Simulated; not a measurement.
A plane-wave DFT run (scalar-relativistic PAW potentials unless the input names others): input and command.

```yaml
crystal:
  lattice:
    - [3.1314462698, 0.0, 0.0]
    - [-1.5657231349, 2.7672571635, 0.0]
    - [0.0, 0.0, 34.0]
  atoms:
    - { symbol: Zr, position: [0.3363206585, 0.6726413171, 0.5434946195] }
    - { symbol: Zr, position: [0.6636793415, 0.3273586829, 0.4565053805] }
    - { symbol: C, position: [0.0, 0.0, 0.5] }
    - { symbol: O, position: [0.0064255717, 0.0128511435, 0.5755132112] }
    - { symbol: O, position: [-0.0064255717, -0.0128511435, 0.4244867888] }
  periodic: [true, true, false]
  symmetry: { detect: false }
kpoints:
  mp_grid: { grid: [12, 12, 1] }
hamiltonian:
  xc: rpbe
  dispersion: d3bj
scf:
  occupations: { method: fermi_dirac, width: 0.005 }
output:
  forces: true
  eigenvalues: true
  stress: true
```

```bash
dft run input.yaml --threads 1 --pin off --max-ram 3072MiB --backend cpu --events-out ev --progress --plain --runs-dir out
```

Abridged log:
```
Basis set: ecut = 420 eV, 5745 PW (Γ), exchange–correlation on 48×48×480 points (8 copies of the dense FFT grid, shifted against one another)
Bands: 25, of which v1, the nominal top of the filled ones, is band 20 counted from 1 (19 counted from 0)
Symmetry: 1 space group operations
k-points: 74 of 144 (time reversal used)
SCF iter   1: F=—  HF=-9783.597495 eV  |F-HF|=—  |Δ(HF+E_count)|=         —  Δρ=5.79e-3  dr2=1.59e-1  ethr=1.77e-3  ⟨swp⟩=12.4  Hψ=13668  notcnv=0
SCF iter   2: F=—  HF=-9783.587443 eV  |F-HF|=—  |Δ(HF+E_count)|=   1.01e-2  Δρ=4.37e-3  dr2=8.84e-2  ethr=3.98e-4  ⟨swp⟩=3.4  Hψ=4073  notcnv=0  defer=74
SCF iter   3: F=—  HF=-9783.576782 eV  |F-HF|=—  |Δ(HF+E_count)|=   1.07e-2  Δρ=1.97e-3  dr2=1.00e-2  ethr=2.21e-4  ⟨swp⟩=2.9  Hψ=3525  notcnv=0  defer=74
SCF iter   4: F=—  HF=-9783.578735 eV  |F-HF|=—  |Δ(HF+E_count)|=   1.95e-3  Δρ=1.27e-3  dr2=5.85e-3  ethr=2.50e-5  ⟨swp⟩=4.0  Hψ=4915  notcnv=0  defer=74
SCF iter   5: F=—  HF=-9783.578402 eV  |F-HF|=—  |Δ(HF+E_count)|=   3.33e-4  Δρ=2.18e-4  dr2=1.49e-4  ethr=1.46e-5  ⟨swp⟩=3.5  Hψ=3454  notcnv=0  defer=74
SCF iter   6: F=—  HF=-9783.578389 eV  |F-HF|=—  |Δ(HF+E_count)|=   1.27e-5  Δρ=2.11e-4  dr2=9.13e-4  ethr=3.72e-7  ⟨swp⟩=4.0  Hψ=5041  notcnv=0  defer=74
SCF iter   7: F=—  HF=-9783.578347 eV  |F-HF|=—  |Δ(HF+E_count)|=   4.18e-5  Δρ=1.31e-4  dr2=2.80e-4  ethr=3.72e-7  ⟨swp⟩=3.2  Hψ=3335  notcnv=0  defer=74
SCF iter   8: F=—  HF=-9783.578329 eV  |F-HF|=—  |Δ(HF+E_count)|=   1.78e-5  Δρ=6.48e-5  dr2=3.66e-5  ethr=3.72e-7  ⟨swp⟩=2.1  Hψ=2050  notcnv=0  defer=74
SCF iter   9: F=—  HF=-9783.578221 eV  |F-HF|=—  |Δ(HF+E_count)|=   1.08e-4  Δρ=3.30e-5  dr2=3.71e-6  ethr=9.15e-8  ⟨swp⟩=3.4  Hψ=3708  notcnv=0  defer=74
SCF iter  10: F=—  HF=-9783.578221 eV  |F-HF|=—  |Δ(HF+E_count)|=   3.44e-7  Δρ=1.50e-5  dr2=1.15e-6  ethr=9.28e-9  ⟨swp⟩=3.1  Hψ=3186  notcnv=0  defer=74
SCF iter  11: F=-9783.578221 eV  HF=-9783.578221 eV  |F-HF|=7.00e-9  |Δ(HF+E_count)|=   1.23e-7  Δρ=2.66e-6  dr2=3.03e-8  ethr=2.50e-10  ⟨swp⟩=16.8  Hψ=12946  notcnv=0
SCF 1 converged in 11 iterations: F = -9783.578221 eV  dr2 = 3.03e-8
SCF converged after 11 iterations
Free energy (F): -9783.578221 eV
Harris-Foulkes:  -9783.578221 eV  (|F-HF|=7.00e-9)
Internal energy: -9783.578221 eV  (E = F + TS)
E sigma→0 (E₀):  -9783.578221 eV
Fermi energy:    -6.271711 eV
  E_disp       = -7.570270  (pairwise vdW)
--- Forces (eV/Å), atoms counted from 1 ---
  atom   1  Zr    -0.00000039    -0.01464778    -1.52713316
  atom   2  Zr    -0.00000021     0.01464949     1.52698857
  atom   3  C      0.00000221    -0.00000265     0.00008677
  atom   4  O      0.00000070     0.00865237     0.06566401
  atom   5  O      0.00000077    -0.00865044    -0.06564319
--- 2D stress c σ (N/m, compression-positive) ---
       -6.123780       0.000000       0.000000
        0.000000      -9.133120       0.000000
        0.000000       0.000000       0.000000
  P = ½ c Tr σ = -7.6285 N/m
```

Apart from outputs, empty bands and the relaxation, which only the reference makes, the input differs from a reference run on usual settings in crystal.symmetry: not typed → {"detect": false}; hamiltonian.xc: "pbe" → "rpbe"; scf.occupations.method: "gaussian" → "fermi_dirac"; scf.occupations.width: 0.02 → 0.005; basis.ecutwfc: 420 → not typed. The reference, at the same geometry, ended its own course with largest force 0.005 eV/Å, gap on the mesh 0.51 eV. This run converged in 11 SCF iterations with a total energy on another zero, largest force 1.527 eV/Å, gap on the mesh 0.53 eV.

Cost: of two timed runs behind this (inputs of 5 atoms), the shorter needed 56 s of wall time and the longer 94 s, on one thread (processor not recorded). For example: PBE+D3(BJ) relaxation, 94 s. The program was a development build.
